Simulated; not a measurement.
# What DFT gives for MgNi$_{3}$C

```
CELL_PARAMETERS angstrom
3.78430 0.08940 -0.02830
0.08940 3.91271 0.03933
-0.02830 0.03933 3.71141
ATOMIC_POSITIONS crystal
Mg 0.97467 0.02630 0.00935
C 0.53873 0.47133 0.45838
Ni 0.00666 0.53107 0.52599
Ni 0.50630 0.03920 0.49035
Ni 0.45700 0.47160 0.99247
```

Single point with PBE, with U_eff = 6.11 eV on Ni d (all-electron-ortho-atomic projectors), spin-orbit coupling. Cutoff 420 eV, PAW datasets, 5×5×5 Γ-centred k mesh, cold filling (width 0.1521 eV).

The state carries no moments; the state need not be the lowest.

Question: Metal or insulator?

Answer: It is a metal, with about 2.9 states/eV a cell as the mean within 0.25 eV of the Fermi level, mostly Ni d (53 %) and C p (23 %).

Question: What does the stress say?

Answer: The pressure is 9.9 GPa (compression positive), so with the atoms held at these fractions the cell would first expand; the forces are large, so a full relaxation may end otherwise. The principal stresses 4.4, 9.5, 15.9 GPa differ, so its shape would change too.

Question: Which atom feels the largest force, and which way?

Answer: The largest is on Ni4: 3.69 eV/Å, components (-0.61, -3.60, 0.49). It makes 174° with the line to a nearest neighbour, C2 at 1.70 Å, pointing away from it.

Origin: a strained cell with displaced atoms, so it need not be a known compound. Caveats: the k mesh is coarse if the cell is a metal; atoms or cell far from equilibrium; wide smearing; the SCF threshold is loose for a stress.

Time and hardware: the run behind this (5 atoms in its input) took 5.3 min of wall time on 2 threads (processor not recorded). The program was a development build.
